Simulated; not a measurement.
Relaxed sheet of Zr2NF2 (a trial structure of the M2XT2 hcp type), cell area A = 8.452 Å²:

```
CELL_PARAMETERS angstrom
3.12412 0.00000 0.00000
-1.56206 2.70556 0.00000
0.00000 0.00000 34.00000
ATOMIC_POSITIONS crystal
Zr 0.33333 0.66667 0.53969
Zr 0.66667 0.33333 0.46031
N 0.00000 0.00000 0.50000
F 0.00000 0.00000 0.58088
F 0.00000 0.00000 0.41912
```

All numbers below come from an electronic-structure code, DFT PBE+D3(BJ), scalar-relativistic, plane waves, PAW. Plane waves to 420 eV, a k mesh through Γ of 15×15×1 on the computed 5-atom cell and Gaussian smearing (0.10 eV); no spin polarisation. The sheet is isolated along c (Coulomb cut-off).

Under strain along x with y held, atoms relaxed, stress positive in compression; ΔE is the free energy at this smearing, of which the stress is the derivative:

```csv
strain (%),σxx (N/m),σyy (N/m),ΔE (meV/cell),thickness (Å)
-2,4.595,1.463,23.90,5.533
+2,-4.264,-1.244,22.76,5.468
```

(1) Which in-plane elastic constants follow from the stresses?

(2) Do the energies agree?

(3) The unstrained thickness between the outer atoms is 5.500 Å. How does it respond?

Spin polarisation was left out, and a magnetic state may lie lower.

## Answers

(1) Central differences over Δε = 0.04 give C11 = 221.5 N/m from the stress along the strain and C12 = 67.7 N/m from the stress across it. The sheet is hexagonal, so C22 = C11: Poisson's ratio is C12/C11 = 0.31, Young's modulus (C11² − C12²)/C11 = 201 N/m and the shear modulus (C11 − C12)/2 = 76.9 N/m.

(2) The second difference [ΔE(−ε) + ΔE(+ε)]/(A·ε²) = (23.90 + 22.76) meV/(8.452 Å² × 0.0004) × 16.02 N/m per eV/Å² = 221.1 N/m should equal C11 = 221.5 N/m; they differ by 0.2 %, so the two routes agree. The stress in compression and in tension differ in size because of the third-order constants.

(3) d ln t/dε = (5.468 − 5.533)/(5.500 × 0.04) = -0.30: the sheet thins as it is stretched, as its bonds turn towards the plane.

Wall time of the runs with 5 atoms in the input, where recorded: PBE+D3(BJ) cell relaxation, 35 s; PBE+D3(BJ) relaxation (3 runs), 88 to 96 s each. They ran on one thread (processor not recorded). The times give a sense of scale, and aren't a controlled comparison. The program was a development build.
